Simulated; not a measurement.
**Two states of CoAgS2**

```yaml
crystal:
  lattice:
    - [3.93111, 3.92279, 0.00000]
    - [3.93111, -3.92279, 0.00000]
    - [3.78462, 0.00000, -4.77158]
  atoms:
    - { symbol: S, position: [0.99800, 0.68000, 0.77300] }
    - { symbol: S, position: [0.68000, 0.99800, 0.27300] }
    - { symbol: Co, position: [0.61730, 0.37470, 0.98900] }
    - { symbol: Co, position: [0.37470, 0.61730, 0.48900] }
    - { symbol: S, position: [0.51100, 0.27500, 0.71300] }
    - { symbol: S, position: [0.27500, 0.51100, 0.21300] }
    - { symbol: Ag, position: [0.09470, 0.90530, 0.00000] }
    - { symbol: Ag, position: [0.90530, 0.09470, 0.50000] }
```

The numbers come from plane-wave PAW DFT: PBEsol, 420 eV, 4×4×4 (shifted by 0.5, 0.5, 0 steps) k points, cold occupations (width 0.168 eV). Nothing was relaxed.

State A: Co3 along (-0.03, 0.00, 1.00), Co4 along (-0.03, 0.00, 1.00) (spinors with spin-orbit coupling). State B: Co3 along (0.98, 0.01, 0.19), Co4 along (-0.98, 0.01, -0.19) (spinors with spin-orbit coupling).

Q: Which state is lower, and how do they differ?

A: State B is lower by 22.7 meV an atom at zero smearing; in free energy at this smearing B lies -22.2 meV an atom from A.

```json
{"state": "A", "free energy (meV/atom)": "22.2", "largest moment in a small sphere (μB)": "0.75", "net moment (μB/cell)": "1.86", "gap on mesh (eV)": "metal", "pressure (GPa)": "-3.6", "largest force (eV/Å)": "1.52"}
{"state": "B", "free energy (meV/atom)": "0.0", "largest moment in a small sphere (μB)": "1.53", "net moment (μB/cell)": "0.06", "gap on mesh (eV)": "metal", "pressure (GPa)": "-1.6", "largest force (eV/Å)": "1.26"}
```

Origin: a known structure type with other elements, at an estimated volume, so it need not be a known compound. Caveats: semilocal functionals often miss the gap of such magnets; the k mesh is coarse if the cell is a metal; wide smearing; the SCF threshold is loose for a stress; atoms or cell far from equilibrium.

Cost: two timed runs behind this (inputs of 8 atoms) needed 3.1 min of wall time each, on 4 threads (processor not recorded). The program was a development build.
